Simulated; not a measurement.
Theory: DFT PBE, scalar-relativistic, plane waves, PAW, and for the lanthanide a 4f-in-core norm-conserving potential. All cells share a 660 eV cutoff and Γ-centred k meshes spaced about 0.3 Å⁻¹ or finer (0.25 for metals, 2π included). No spin polarisation in the final relaxations.

Temperature and zero-point effects are left out. All come from trial cells, and lower structures may exist.

Question: Order these relaxed structures of NdBi2S3 by energy, lowest first, with the energy over the lowest of them.
A.

```
CELL_PARAMETERS angstrom
4.51563 0.00000 0.00000
-2.25781 3.91065 0.00000
0.00000 0.00000 9.18194
ATOMIC_POSITIONS crystal
Nd 0.00000 0.00000 0.00000
Bi 0.33333 0.66667 0.37460
Bi 0.66667 0.33333 0.62540
S 0.33333 0.66667 0.85254
S 0.66667 0.33333 0.14746
S 0.00000 0.00000 0.50000
```

B.

```
CELL_PARAMETERS angstrom
-2.80858 2.80858 5.78125
2.80858 -2.80858 5.78125
2.80858 2.80858 -5.78125
ATOMIC_POSITIONS crystal
Nd 0.15206 0.15206 0.00000
Bi 0.85056 0.35056 0.50000
Bi 0.35056 0.85056 0.50000
S 0.62735 0.12735 0.50000
S 0.12735 0.62735 0.50000
S 0.90340 0.90340 0.00000
```

C.

```
CELL_PARAMETERS angstrom
3.63822 0.00000 0.00000
0.00000 3.63822 0.00000
0.00000 0.00000 10.72629
ATOMIC_POSITIONS crystal
Nd 0.00000 0.00000 0.00000
Bi 0.00000 0.00000 0.35135
Bi 0.00000 0.00000 0.64865
S 0.50000 0.50000 0.14462
S 0.50000 0.50000 0.50000
S 0.50000 0.50000 0.85538
```

Answer: B (0 meV/atom), A (99 meV/atom), C (135 meV/atom). Forms: B I4mm; A P-3m1; C Nd and Bi ordered on caesium chloride sites, P4/mmm. Counting S atoms around Bi and Nd (those within 1.25 times the shortest such distance or 1.15 times the sum of covalent radii, 1.27 where that leaves under three; a plus sign parts nearer from farther groups; the shortest distance is added where it exceeds 1.18 times the sum of covalent radii): B has Nd 5, Bi 1+2+1; A has Nd 6, Bi 3+3; C has Nd 8, Bi 4+4 from 3.0 Å.

These runs have no spin–orbit coupling, which can matter for Bi. In I4mm, P-3m1, P4/mmm an odd number of valence electrons (the lanthanide is held trivalent, its 4f shell in the core) allows no gap without spin; another valence of the lanthanide, a larger cell or a magnetic state could open one. Cells relaxed within their symmetry can be saddle points. Some candidate types were left out of the draw beforehand, so a known form may be missing.

The lanthanide is trivalent by construction, without f bands, f moments or other valences.

Run times: 6 of the runs behind this (PBE cell relaxation; inputs of 6 atoms) took 13 to 84 s of wall time each (median 43 s), on one thread of AMD EPYC 9R45 (Zen 5). Launch command: `dft run input.yaml --threads 1 --pin off --max-ram 2816MiB --backend cpu --events-out ev --progress --plain --runs-dir out`. The hosts were shared, and the program was a development build.
